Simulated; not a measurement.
Method: DFT PBE, scalar-relativistic, plane waves, PAW. Settings: cutoff 420 eV, Γ-centred meshes spaced at most about 0.3 Å⁻¹, and about 0.25 Å⁻¹ or finer for metals (2π included), Gaussian smearing. No spin polarisation in the final relaxations.

All energies are static (0 K, no zero-point motion). All come from trial cells, and lower structures may exist.

**Question.** These unrelaxed guesses for HfC2 are each relaxed within their symmetry. Order them by the energy at which they end, lowest first.
1.

```
Hf C
1.0
    -2.05340    2.05340    2.66219
     2.05340   -2.05340    2.66219
     2.05340    2.05340   -2.66219
Hf C
1 2
Direct
  0.00000 0.00000 0.00000
  0.75000 0.25000 0.50000
  0.25000 0.75000 0.50000
```

2.

```
Hf C
1.0
    -1.63007    1.63007    4.07068
     1.63007   -1.63007    4.07068
     1.63007    1.63007   -4.07068
Hf C
1 2
Direct
  0.00000 0.00000 0.00000
  0.32718 0.32718 0.00000
  0.67282 0.67282 0.00000
```

3.

```
Hf C
1.0
     3.56835    0.00000    0.00000
    -1.78417    3.09028    0.00000
     0.00000    0.00000    3.77309
Hf C
1 2
Direct
  0.00000 0.00000 0.00000
  0.33333 0.66667 0.50000
  0.66667 0.33333 0.50000
```

4.

```
Hf C
1.0
     0.00000    3.00948    3.00948
     3.00948    0.00000    3.00948
     3.00948    3.00948    0.00000
Hf C
1 2
Direct
  0.50000 0.50000 0.50000
  0.75000 0.75000 0.75000
  0.25000 0.25000 0.25000
```

**Answer.** 1 (ends in I4/mmm, 0 meV/atom), 3 (ends in P6/mmm, AlB2 type, 90 meV/atom), 4 (ends in Fm-3m, fluorite type, 0.49 eV/atom), 2 (ends in I4/mmm, MoSi2 (C11b) type, 0.58 eV/atom). Even the lowest end lies +0.77 eV/atom against the elements.

Spin–orbit coupling, which can matter for Hf, is left out. Cells relaxed within their symmetry can be saddle points. Some candidate types were left out of the draw beforehand, so a known form may be missing.

Timing: 4 of the runs behind this (PBE cell relaxation; inputs of 3 atoms) needed 63 s to 7.6 min of wall time each, on one thread of Intel Xeon at 2.5 GHz (Skylake/Cascade Lake). Launch command: `dft run input.yaml --threads 1 --pin off --max-ram 2560MiB --backend cpu --events-out ev --progress --plain --runs-dir out`. The hosts were shared, and the program was a development build.
